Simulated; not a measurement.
The cell below belongs to a search over invented structures; it isn't taken from experiment.

Input and command of a plane-wave DFT calculation:

```yaml
crystal:
  lattice:
    - [3.7150277369, 0.0077307642, 0.0551224446]
    - [-0.0822682182, -0.0760399522, -5.4364302596]
    - [-1.8440166451, 6.4229413427, 0.0613917006]
  atoms:
    - { symbol: Lu, position: [0.8284798535, 0.7197218966, 0.6753820222] }
    - { symbol: Lu, position: [0.1585659427, 0.2239862017, 0.3103518736] }
    - { symbol: Si, position: [0.433726105, 0.3599237574, 0.8905427762] }
    - { symbol: Si, position: [0.5701364345, 0.8594814448, 0.1183044364] }
    - { symbol: Si, position: [0.1675024836, 0.7363607218, 0.3212278661] }
    - { symbol: Si, position: [0.8450663196, 0.255324731, 0.6675168109] }
    - { symbol: "N", position: [0.5525634526, 0.1691897046, 0.116894493] }
    - { symbol: "N", position: [0.4439594085, 0.676011662, 0.8997797217] }
basis:
  ecutwfc: 420
kpoints:
  mp_grid: { grid: [6, 4, 6] }
hamiltonian:
  xc: pbe
scf:
  occupations: { method: gaussian, width: 0.2 }
  lower_state_search: "off"
output:
  forces: true
  stress: true
  eigenvalues: true
relax:
  adjacent_minimum: "off"
  f_tol: 0.025
  max_steps: 60
  cell: { stress_tol: 0.25 }
```

```bash
dft run input.yaml --threads 1 --pin off --max-ram 2560MiB --backend cpu --events-out ev --progress --plain --runs-dir out
```

Processor: Intel(R) Xeon(R) 6975P-C (Granite Rapids), 1 thread, on a host shared with other jobs.

Problem. Estimate time, memory and problem size.

Solution. About 3.8 min, peak memory 0.63 GiB. It solves 46 bands at 76 k points (after reduction by symmetry) with about 2623 plane waves (on the last cell), in 60 SCF iterations over 7 ionic steps.
